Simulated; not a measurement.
Theory: DFT PBE, scalar-relativistic, plane waves, PAW. All cells share a 420 eV cutoff and Γ-centred k meshes spaced at most about 0.3 Å⁻¹ (about 0.25 or finer for metals, 2π included). No spin polarisation.

All energies are static (0 K, no zero-point motion).

Two forms of Y5Tl2ZnSn were relaxed alike.

A.

```
CELL_PARAMETERS angstrom
5.66935 0.00000 0.00000
0.00000 5.66935 0.00000
0.00000 0.00000 8.85130
ATOMIC_POSITIONS crystal
Y 0.00000 0.00000 0.00000
Y 0.00000 0.50000 0.78676
Y 0.50000 0.00000 0.78676
Y 0.00000 0.50000 0.21324
Y 0.50000 0.00000 0.21324
Zn 0.50000 0.50000 0.50000
Tl 0.00000 0.00000 0.65601
Tl 0.00000 0.00000 0.34399
Sn 0.50000 0.50000 0.00000
```

B.

```
CELL_PARAMETERS angstrom
5.71120 0.00000 0.00000
0.00000 5.71120 0.00000
0.00000 0.00000 11.34843
ATOMIC_POSITIONS crystal
Y 0.50000 0.00000 0.34110
Y 0.00000 0.50000 0.34110
Y 0.50000 0.00000 0.65890
Y 0.00000 0.50000 0.65890
Y 0.00000 0.00000 0.50000
Zn 0.00000 0.00000 0.00000
Tl 0.00000 0.00000 0.22869
Tl 0.00000 0.00000 0.77131
Sn 0.50000 0.50000 0.50000
```

Question: Which would you expect to be lower, and how large is the difference?

Answer: A is lower, by 106 meV/atom. A has space group P4/mmm (No. 123), 31.6 Å³/atom and no gap on its mesh; B has space group P4/mmm (No. 123), 41.1 Å³/atom and no gap. Counting all near atoms (those within 1.25 times the shortest distance at each site; a plus sign parts nearer from farther groups; a slash parts the counts of unlike sites), A has Y 2+4+3/2+8, Tl 1+5, Zn 8+10, Sn 8+4 and B has Y 7/10, Tl 1+5, Zn 2, Sn 8+4. The denser one is the lower, and pressure would at first widen the difference. In A, Y on a site of symmetry 4/mmm is surrounded by 2 Tl at 3.04 Å, 8 Y at 3.41 Å and 4 Sn at 4.01 Å; Zn is surrounded by 8 Y at 3.80 Å and 8 Tl at 4.24 Å; Tl is surrounded by 1 Tl at 2.76 Å, 5 Y at 3.04–3.06 Å and 4 Zn at 4.24 Å; Sn has 8 Y at 3.41 Å and 4 Y at 4.01 Å; 1 more site not described. In B, Y on a site of symmetry 2mm is surrounded by 2 Tl at 3.13 Å, 2 Sn at 3.38 Å, 2 Y at 3.38 Å, 1 Y at 3.61 Å and 4 Y at 4.04 Å; Zn has 2 Tl at 2.60 Å; around Tl lie 1 Zn at 2.60 Å and 5 Y at 3.08–3.13 Å; Sn is surrounded by 8 Y at 3.38 Å and 4 Y at 4.04 Å; 1 more site not described. Both come from invented guesses.

Spin–orbit coupling, which can matter for Tl, is left out. Cells relaxed within their symmetry can be saddle points.
